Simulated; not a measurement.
Theory: DFT PBE, scalar-relativistic, plane waves, PAW. All cells share a 420 eV cutoff and Γ-centred k meshes spaced about 0.3 Å⁻¹ or finer (0.25 for metals, 2π included). No spin polarisation.

Temperature and zero-point effects are left out.

Compare these two cells of YTaTe₂I, each relaxed at this level.

A.

```
Y Ta Te I
1.0
     1.86433  -10.71116    0.00000
     1.86433   10.71116    0.00000
     0.00000    0.00000    7.50409
Y Ta Te I
2 2 4 2
Cartesian
  1.8643 -2.0892 5.6281
  1.8643 2.0892 1.8760
  1.8643 4.8779 5.6281
  1.8643 -4.8779 1.8760
  1.8643 -6.9447 3.7929
  1.8643 6.9447 3.7112
  1.8643 6.9447 0.0409
  1.8643 -6.9447 7.4632
  0.0000 0.0000 3.7520
  0.0000 0.0000 0.0000
```

B.

```
Y Ta Te I
1.0
     4.02232    0.00000    0.00000
    -2.01116    3.48343    0.00000
     0.00000    0.00000   12.08878
Y Ta Te I
1 1 2 1
Direct
  0.00000 0.00000 0.22619
  0.33333 0.66667 0.60779
  0.33333 0.66667 0.38195
  0.00000 0.00000 0.72835
  0.66667 0.33333 0.05571
```

Question: Which would you expect to be lower, and how large is the difference?

Answer: A is lower, by 24 meV/atom. A has space group Cmcm (No. 63), 30.0 Å³/atom and no gap on its mesh; B has space group P3m1 (No. 156), 33.9 Å³/atom and no gap. Counting I or Te atoms around Ta and Y (for each partner element, those within 1.25 times its shortest distance or 1.15 times the sum of covalent radii, where it is the nearest in units of that sum or under 1.3), A has Y 8, Ta 6 and B has Y 6, Ta 4. In A, around Y lie 4 Te at 3.16 Å, 4 I at 3.37 Å and 2 Y at 3.73 Å; Ta is surrounded by 6 Te at 2.82–2.84 Å; Te has 3 Ta at 2.82–2.84 Å, 2 Y at 3.16 Å, 6 Te at 3.67–3.83 Å and 1 I at 3.77 Å; I has 4 Y at 3.37 Å, 4 I at 3.73–3.75 Å and 2 Te at 3.77 Å. In B, Y has 3 Te at 2.99 Å and 3 I at 3.10 Å; Ta has 4 Te at 2.73–2.74 Å; Te on its first site is surrounded by 1 Ta at 2.73 Å and 3 Y at 2.99 Å; I is surrounded by 3 Y at 3.10 Å; 1 more site not described. Both come from trial cells of a structure search.

The k mesh leaves some 4 meV/atom of noise in the energy of each metallic cell. Weakly bound directions are ill-defined at this level, which has no dispersion term (P3m1), and this can change margins and order among such cells. Spin–orbit coupling, which can matter for I, Ta and Te, is left out. A magnetic state wasn't ruled out in cells without spin, among them P3m1. Cells relaxed within their symmetry can be saddle points.

Of two of the runs behind this (PBE cell relaxation; inputs of 5 to 10 atoms), the shorter took 4.9 min of wall time and the longer 12 min, on one thread of Arm Neoverse V1. Launch command: `dft run input.yaml --threads 1 --pin off --max-ram 2560MiB --backend cpu --events-out ev --progress --plain --runs-dir out`. The hosts were shared, so the times are rough. The program was a development build.
